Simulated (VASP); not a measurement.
# Settings for BN: response to an epitaxial strain

BN, P6_3mc (no. 186), 4 atoms in the cell. PBE, relaxations at fixed in-plane lattice; PAW potentials N, B (PBE set). VASP 6.6.1.

Wanted: D ln c / d ln a, c relaxed at each in-plane lattice within 0.03 d ln c / d ln a; biaxial modulus within 3 %.

D ln c / d ln a, c relaxed at each in-plane lattice: «no result» marks runs set aside, mostly because c didn't follow the strain when the relaxation stopped at once.

The series start from Cutoff ENCUT (eV): 550; k mesh: 8 × 8 × 4; EDIFFG: -0.002; Largest in-plane strain: 0.02. Each series keeps the choices made before it, and each single choice may use up half of a tolerance. Times cover all steps of a run.

## Cutoff ENCUT (eV)

| Cutoff ENCUT (eV) | D ln c / d ln a, c relaxed at each in-plane lattice (d ln c / d ln a) | Biaxial modulus (GPa) | Time (s) |
|---|---|---|---|
| 350 | -0.124 | 1172 | 36 |
| 400 | -0.114 | 1088 | 35 |
| 450 | -0.113 | 1060 | 37 |
| 500 | -0.115 | 1054 | 34 |
| 550 | -0.116 | 1054 | 44 |
| 600 | -0.116 | 1056 | 47 |
| 700 (reference) | -0.115 | 1055 | 53 |

Chosen: 450, the loosest value from which every tighter one stays within half of the tolerance.

## k mesh

| k mesh | D ln c / d ln a, c relaxed at each in-plane lattice (d ln c / d ln a) | Biaxial modulus (GPa) | Time (s) |
|---|---|---|---|
| 4 × 4 × 2 | -0.092 | 1077 | 23 |
| 6 × 6 × 3 | -0.110 | 1059 | 27 |
| 8 × 8 × 4 | -0.113 | 1060 | 37 |
| 10 × 10 × 5 | -0.114 | 1059 | 44 |
| 13 × 13 × 7 (reference) | -0.113 | 1059 | 66 |

Chosen: 6 × 6 × 3.

## EDIFFG

| EDIFFG | D ln c / d ln a, c relaxed at each in-plane lattice (d ln c / d ln a) | Biaxial modulus (GPa) | Time (s) |
|---|---|---|---|
| -0.05 | no result | no result | 20 |
| -0.02 | -0.104 | 1059 | 22 |
| -0.01 | -0.104 | 1059 | 22 |
| -0.005 | -0.107 | 1059 | 22 |
| -0.002 | -0.110 | 1059 | 27 |
| -0.0005 (reference) | -0.110 | 1059 | 30 |

Chosen: -0.02.

The chosen run and the next tighter one took the same steps, so the threshold itself isn't tested here.

## Largest in-plane strain

| Largest in-plane strain | D ln c / d ln a, c relaxed at each in-plane lattice (d ln c / d ln a) | Biaxial modulus (GPa) | Time (s) |
|---|---|---|---|
| 0.03 | -0.104 | 1065 | 21 |
| 0.02 (reference) | -0.104 | 1059 | 22 |
| 0.01 | no result | no result | 19 |
| 0.005 | no result | no result | 17 |

Chosen: 0.03, the loosest value from which every tighter one stays within half of the tolerance (runs without a result left aside).

## All choices together

| Input | D ln c / d ln a, c relaxed at each in-plane lattice (d ln c / d ln a) | Biaxial modulus (GPa) |
|---|---|---|
| only the atoms relax, so c stays (naive) | 0.000 | 1061 |
| chosen settings | -0.104 | 1065 |
| reference settings throughout | -0.116 | 1055 |

The tolerance is met.

## The input

INCAR.step1:
```
SYSTEM = BN
PREC = Accurate
ENCUT = 450
EDIFF = 1E-8
ISMEAR = 0
SIGMA = 0.05
LREAL = .False.
LASPH = .True.
NELM = 100
ALGO = Normal
LWAVE = .False.
LCHARG = .False.
IBRION = 2
NSW = 60
ISIF = 3
EDIFFG = -0.002
POTIM = 0.5
KPAR = 4
```

INCAR.step2, as INCAR.step1 but for:
```
- EDIFFG = -0.002
+ EDIFFG = -0.02
+ LATTICE_CONSTRAINTS = .FALSE. .FALSE. .TRUE.
```

KPOINTS:
```
Automatic mesh
0
Gamma
  6 6 3
  0 0 0
```

POSCAR.step1:
```
BN
1.0
    2.5539396000      0.0000000000      0.0000000000
   -1.2769698000      2.2117765700      0.0000000000
    0.0000000000      0.0000000000      4.2268550000
N B
2 2
Direct
    0.3333333300      0.6666666700      0.1252760000
    0.6666666700      0.3333333300      0.6252760000
    0.3333333300      0.6666666700      0.4997240000
    0.6666666700      0.3333333300      0.9997240000
```

POSCAR.step2:
```
BN
1.0
    2.5524421475      0.0000000000      0.0000000000
   -1.2762210737      2.2104797381      0.0000000000
    0.0000000000      0.0000000000      4.2211228918
N B
2 2
Direct
    0.3333333300      0.6666666700      0.1252000681
    0.6666666700      0.3333333300      0.6252000681
    0.3333333300      0.6666666700      0.4997999319
    0.6666666700      0.3333333300      0.9997999319
```

POSCAR.step4:
```
BN
1.0
    2.4758688830      0.0000000000      0.0000000000
   -1.2379344415      2.1441653459      0.0000000000
    0.0000000000      0.0000000000      4.2211228918
N B
2 2
Direct
    0.3333333300      0.6666666700      0.1252000681
    0.6666666700      0.3333333300      0.6252000681
    0.3333333300      0.6666666700      0.4997999319
    0.6666666700      0.3333333300      0.9997999319
```

POSCAR.step6:
```
BN
1.0
    2.5141555152      0.0000000000      0.0000000000
   -1.2570777576      2.1773225420      0.0000000000
    0.0000000000      0.0000000000      4.2211228918
N B
2 2
Direct
    0.3333333300      0.6666666700      0.1252000681
    0.6666666700      0.3333333300      0.6252000681
    0.3333333300      0.6666666700      0.4997999319
    0.6666666700      0.3333333300      0.9997999319
```

POSCAR.step8:
```
BN
1.0
    2.5907287797      0.0000000000      0.0000000000
   -1.2953643898      2.2436369341      0.0000000000
    0.0000000000      0.0000000000      4.2211228918
N B
2 2
Direct
    0.3333333300      0.6666666700      0.1252000681
    0.6666666700      0.3333333300      0.6252000681
    0.3333333300      0.6666666700      0.4997999319
    0.6666666700      0.3333333300      0.9997999319
```

POSCAR.step10:
```
BN
1.0
    2.6290154119      0.0000000000      0.0000000000
   -1.3145077059      2.2767941302      0.0000000000
    0.0000000000      0.0000000000      4.2211228918
N B
2 2
Direct
    0.3333333300      0.6666666700      0.1252000681
    0.6666666700      0.3333333300      0.6252000681
    0.3333333300      0.6666666700      0.4997999319
    0.6666666700      0.3333333300      0.9997999319
```

Commands (each step's output is kept before the next begins):
```
cat potpaw_PBE.64/N/POTCAR potpaw_PBE.64/B/POTCAR > POTCAR
cp INCAR.step1 INCAR
cp POSCAR.step1 POSCAR
mpirun -np 4 vasp_std > vasp.out
# POSCAR: the relaxed cell with a and b scaled by 1
cp INCAR.step2 INCAR
cp POSCAR.step2 POSCAR
mpirun -np 4 vasp_std > vasp.out
cp CONTCAR POSCAR
mpirun -np 4 vasp_std > vasp.out
# POSCAR: the relaxed cell with a and b scaled by 0.97
cp POSCAR.step4 POSCAR
mpirun -np 4 vasp_std > vasp.out
cp CONTCAR POSCAR
mpirun -np 4 vasp_std > vasp.out
# POSCAR: the relaxed cell with a and b scaled by 0.985
cp POSCAR.step6 POSCAR
mpirun -np 4 vasp_std > vasp.out
cp CONTCAR POSCAR
mpirun -np 4 vasp_std > vasp.out
# POSCAR: the relaxed cell with a and b scaled by 1.015
cp POSCAR.step8 POSCAR
mpirun -np 4 vasp_std > vasp.out
cp CONTCAR POSCAR
mpirun -np 4 vasp_std > vasp.out
# POSCAR: the relaxed cell with a and b scaled by 1.03
cp POSCAR.step10 POSCAR
mpirun -np 4 vasp_std > vasp.out
cp CONTCAR POSCAR
mpirun -np 4 vasp_std > vasp.out
```

The chosen input took VASP 6.6.1 21 s on 4 cores (AMD EPYC 9R45 (Zen 5)), a shared host.

## An input that fails: the whole cell relaxes, so the strain is gone

It runs to its end, but against the unchanged starting input it is off by 0.116 d ln c / d ln a in the D ln c / d ln a, c relaxed at each in-plane lattice, 100 % in the biaxial modulus.

Changes against the starting input:
```
(steps 2 and 3 and 4 and 5 and 6 and 7 and 8 and 9 and 10 and 11)
- LATTICE_CONSTRAINTS = .FALSE. .FALSE. .TRUE.
```
